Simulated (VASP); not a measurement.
Runs of VASP 6.6.1 on LaS. The structure is cubic, space group Fm-3m (No. 225). The conventional cell has a = 5.805 Å, b = 5.805 Å, c = 5.805 Å, α = 90.00°, β = 90.00°, γ = 90.00°. La (site symmetry m-3m) has 6 S at 2.90 Å as nearest neighbours. Around S (site symmetry m-3m) lie 6 La at 2.90 Å. The cell was built by a generator and needn't be a form met in nature.

| task | cell | cutoff (eV) | target pressure | gap on the mesh (eV) | pressure (GPa) |
| --- | --- | --- | --- | --- | --- |
| single point | Fm-3m, 24.45 Å³/atom | 520 | - | none | (a) |
| single point | Fm-3m, 21.56 Å³/atom | 520 | - | none | 14.9 |
| relaxation of cell and atoms | relaxed | 600 | - | none | 0.0 |
| relaxation of cell and atoms | relaxed to 15 GPa | 600 | 15 GPa | none | 15.0 |

Alike in all rows: level PBEsol; potentials or basis VASP PAW PBE potentials, release 64 (La, S); no spin polarisation; k mesh 12 × 12 × 12; smearing gaussian 0.05 eV.

Q: Fill in the values left out.

A: (a) -0.1.

Caveats: the PAW data sets were made with another functional, which shifts forces and pressure a little; the cell is relaxed towards a set pressure, so the enthalpy falls and the energy may rise (some runs).

A k mesh can miss the band edges, and the runs leave out spin-orbit coupling on La.

A gap of «none» marks a metal or a gap under the smearing width.

Wall times with 2 atoms in the input: PBEsol single point (2 runs), 41 to 50 s each; PBEsol cell relaxation (2 runs), 1.8 to 9.2 min each. They ran on one MPI rank of Intel Xeon Platinum 8488C (Sapphire Rapids). Launch command: `mpirun -np 1 vasp_std > vasp.out`. The times give a sense of scale, and aren't a controlled comparison. The hosts were shared with other jobs.
